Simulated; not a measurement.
# Polymorphs of MgGaC4N4

Computed with an electronic-structure code, DFT PBE, scalar-relativistic, plane waves, PAW. Settings: cutoff 420 eV, Γ-centred meshes spaced at most about 0.3 Å⁻¹, and about 0.25 Å⁻¹ or finer for metals (2π included), Gaussian smearing. No spin polarisation.

The zero of energy is the elements' standard structures at the same level (N₂ as a molecule); no fitted shifts are applied.

These are static total energies at zero pressure. Larger cells and other orderings weren't all tried, so the list isn't exhaustive. No dispersion correction is applied, so the spacing and binding between layers, chains or molecules are poorly described (Cmmm), and this can change margins and order among such cells. In P-43m at 21.5 Å³/atom, Cmmm, P-43m at 22.1 Å³/atom an odd number of electrons in the primitive cell allows no gap without spin; a larger cell or a magnetic state could open one. The reference form of C is held partly by dispersion forces, which this level lacks.

Invented guesses were relaxed alike, and ends that match in structure were merged. ΔE counts from the first row. Coordination counts N atoms around C, Ga and Mg (those within 1.25 times the shortest such distance or 1.15 times the sum of covalent radii, 1.27 where that leaves under three; the shortest distance is added where it exceeds 1.18 times the sum of covalent radii). The ends were matched against large subsets of the Crystallography Open Database and the Materials Project, so a missing match doesn't prove that a structure is unreported.

| # | reached from | type and space group | atoms | Å³/atom | coordination | ΔE (meV/atom) | gap on mesh (eV) | in databases |
| --- | --- | --- | --- | --- | --- | --- | --- | --- |
| 1 | two interpenetrating cyanide-bridged diamond nets | P-43m (No. 215) | 10 | 21.5 | Mg 4, Ga 4 from 3.1 Å, C 1 | 0 | 0.00 | no match |
| 2 | stacked square cyanide-bridged sheets | Cmmm (No. 65) | 10 | 22.4 | Mg 4, Ga 4 from 3.2 Å, C 1 | 83 | 0.00 | no match |
| 3 | two interpenetrating cyanide-bridged diamond nets | P-43m (No. 215) | 10 | 22.1 | Mg 4 from 3.3 Å, Ga 4, C 1 | 144 | 0.00 | no match |

The lowest: Space group P-43m (No. 215), cubic, a = 5.987 Å. Mg has 4 N at 2.04 Å; Ga has 4 C at 1.97 Å; around C lie 1 N at 1.17 Å and 1 Ga at 1.97 Å; N has 1 C at 1.17 Å and 1 Mg at 2.04 Å. Its energy over the elements is +0.23 eV/atom. It can't be a ground state, since the elements alone are lower. An observed structure of this formula, if there is one, may be missing.

```
Mg Ga C N
1.0
     5.98725    0.00000    0.00000
     0.00000    5.98725    0.00000
     0.00000    0.00000    5.98725
Mg Ga C N
1 1 4 4
Direct
  0.50000 0.50000 0.50000
  0.00000 0.00000 0.00000
  0.19002 0.19002 0.19002
  0.19002 0.80998 0.80998
  0.80998 0.19002 0.80998
  0.80998 0.80998 0.19002
  0.30306 0.30306 0.30306
  0.30306 0.69695 0.69695
  0.69695 0.30306 0.69695
  0.69695 0.69695 0.30306
```

The second: Space group Cmmm (No. 65), orthorhombic, a = 7.419 Å, b = 8.063 Å, c = 7.488 Å. Mg is surrounded by 4 N at 2.07 Å; Ga is surrounded by 4 C at 2.03 Å; C has 1 N at 1.17 Å and 1 Ga at 2.03 Å; around N lie 1 C at 1.17 Å and 1 Mg at 2.07 Å. The shortest distance is 1.17 Å (C–N) in the first and 1.17 Å (C–N) in the second. Cells relaxed within their symmetry can be saddle points. Some types were kept out of the candidates beforehand, so the set may lack a known form.
